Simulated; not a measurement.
Theory: DFT PBE, scalar-relativistic, plane waves, PAW. Settings: cutoff 420 eV, Γ-centred meshes spaced at most about 0.3 Å⁻¹, and about 0.25 Å⁻¹ or finer for metals (2π included), Gaussian smearing. No spin polarisation.

Each guess is relaxed in cell and atoms at zero pressure, on a coarse mesh first where it starts far from rest and then on a converged one. The steps can't lower the symmetry of the start, but it can rise. Energies are static (0 K, no zero-point motion).

Two unrelaxed guesses for Si4F:

Guess 1.

```
Si F
1.0
    -2.58894    2.58894    2.58894
     2.58894   -2.58894    2.58894
     2.58894    2.58894   -2.58894
Si F
4 1
Direct
  0.50000 0.50000 0.50000
  0.50000 0.00000 0.00000
  0.00000 0.00000 0.50000
  0.00000 0.50000 0.00000
  0.00000 0.00000 0.00000
```

Guess 2.

```
Si F
1.0
     4.19706    0.00000    0.00000
     0.00000    4.19706    0.00000
     0.00000    0.00000    4.19706
Si F
4 1
Direct
  0.00000 0.00000 0.00000
  0.50000 0.50000 0.00000
  0.50000 0.00000 0.50000
  0.00000 0.50000 0.50000
  0.50000 0.50000 0.50000
```

Question: Which guess leads to the lower structure, and by how much?

Answer: Guess 1 ends lower, by 167 meV/atom. Guess 1: Im-3m at 13.9 Å³/atom → Im-3m at 16.6 Å³/atom; Guess 2: Pm-3m at 14.8 Å³/atom → Pm-3m at 16.8 Å³/atom. Counting Si atoms around F (those within 1.25 times the shortest such distance or 1.15 times the sum of covalent radii; the shortest distance is added where it is long for a bond), the end of guess 1 has F 8 from 2.4 Å and the end of guess 2 has F 6 from 2.2 Å. End of guess 1. Conventional cell: a = 5.495 Å. Around Si lie 2 F at 2.38 Å and 6 Si at 2.75 Å; F has 8 Si at 2.38 Å (long contacts). End of guess 2. Conventional cell: a = 4.379 Å. Around Si on a site of symmetry m-3m lie 12 Si at 3.10 Å; Si on a site of symmetry 4/mmm has 2 F at 2.19 Å and 12 Si at 3.10 Å; F has 6 Si at 2.19 Å.

Ends held by symmetry can be saddle points. Neither end is the lowest form computed: that has space group Pm (No. 6) and lies 0.74 eV/atom below the better end. Even the lowest of the cells shown lies +0.44 eV/atom against the elements. Some types were kept out of the candidates beforehand, so the set may lack a known form.
